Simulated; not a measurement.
All numbers below come from DFT PBE, scalar-relativistic, plane waves, PAW. All cells share a 420 eV cutoff and Γ-centred k meshes spaced at most about 0.3 Å⁻¹ (about 0.25 or finer for metals, 2π included). No spin polarisation.

Temperature and zero-point effects are left out.

Problem. Which of these relaxed structures of Si4Cl is the lowest in energy?
A.

```xyz
10
Lattice="5.7702 0.0000 0.0000 1.6016 5.7091 0.0000 1.2008 1.3746 7.2029" Properties=species:S:1:pos:R:3 pbc="T T T"
Si    5.4355    3.2920    2.2717
Si    1.3814    2.4592    5.8622
Si    3.1371    3.7917    4.9312
Si    7.1912    4.6245    1.3407
Si    5.3354    3.2013    4.5737
Si    3.2372    3.8825    2.6292
Si    2.6343    5.8044    6.1626
Si    5.9383    1.2793    1.0404
Cl    6.2492    5.8590    5.8520
Cl    2.3234    1.2248    1.3509
```

B.

```xyz
5
Lattice="4.1691 0.0000 0.0000 -2.0845 3.6105 0.0000 0.0000 0.0000 7.4408" Properties=species:S:1:pos:R:3 pbc="T T T"
Si    0.0000    2.4070    0.0000
Si    2.0845    1.2035    0.0000
Si    0.0000    0.0000    6.1342
Si    0.0000    0.0000    1.3065
Cl    0.0000    0.0000    3.7204
```

Solution. A. The other, B, lies 0.32 eV/atom higher. Forms: A P-1; B P6/mmm. Counting Si atoms around Cl (those within 1.25 times the shortest such distance or 1.15 times the sum of covalent radii): A has Cl 1; B has Cl 2. A holds Si–Si bonds in all directions (shortest 2.30 Å); B holds Si–Si nets (shortest 2.41 Å). Origin: A, invented, then shaken at random and relaxed again; B, invented. Even the lowest of the cells shown lies +0.07 eV/atom against the elements.

Cells relaxed within their symmetry can be saddle points. Some structure types and database cells were kept out of the candidates from the start, so a known form may be missing.
